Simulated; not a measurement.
## Structures of In2As3: which is lowest?

Plane-wave DFT with scalar-relativistic PAW potentials, cutoff 420 eV, Γ-centred meshes chosen by cell and gap, Gaussian smearing with energies taken to zero width. Every cell was relaxed (cell and atoms) in a run of its own, within the symmetry of its start. Functional: PBE.

Relaxed structures (starts from databases or built by putting these elements on another compound's sites):
A. Pn-3m, 10 atoms in the computed cell, a = 6.558 Å; sites (symmetry × multiplicity) In .-3m × 4, As -42.m × 6; start: built
B. P-3m1, 5 atoms in the computed cell, a = 4.488 Å, c = 8.309 Å; sites (symmetry × multiplicity) In 3m. × 2, As -3m. × 1 + 3m. × 2; start: built

Problem. Rank them by energy. Could pressure change the order?

Solution.
| structure | group | E − E(lowest) (meV/atom) | V (Å³/atom) | gap on mesh (eV) |
| --- | --- | --- | --- | --- |
| B | P-3m1 | 0.0 | 28.99 | 0.00 |
| A | Pn-3m | 128 | 28.20 | 0.00 |

B is lowest, 128 meV/atom under A. The two lowest differ in volume by under 3 %, too little for a first-order estimate of what pressure does to that pair (other pairs aren't weighed here); with rigid cells even 3 % in favour of the higher one would need about 24 GPa. Other structures may lie lower than all of these, and vibrations aren't counted.

Cost: of two timed runs behind this (PBE cell relaxation; inputs of 5 to 10 atoms), the shorter needed 4.1 min of wall time and the longer 7.6 min, on one thread of Arm Neoverse N1. Launch command: `dft run input.yaml --threads 1 --pin off --max-ram 2560MiB --backend cpu --events-out ev --progress --plain --runs-dir out`. The hosts were shared, so the times are rough. The program was a development build.
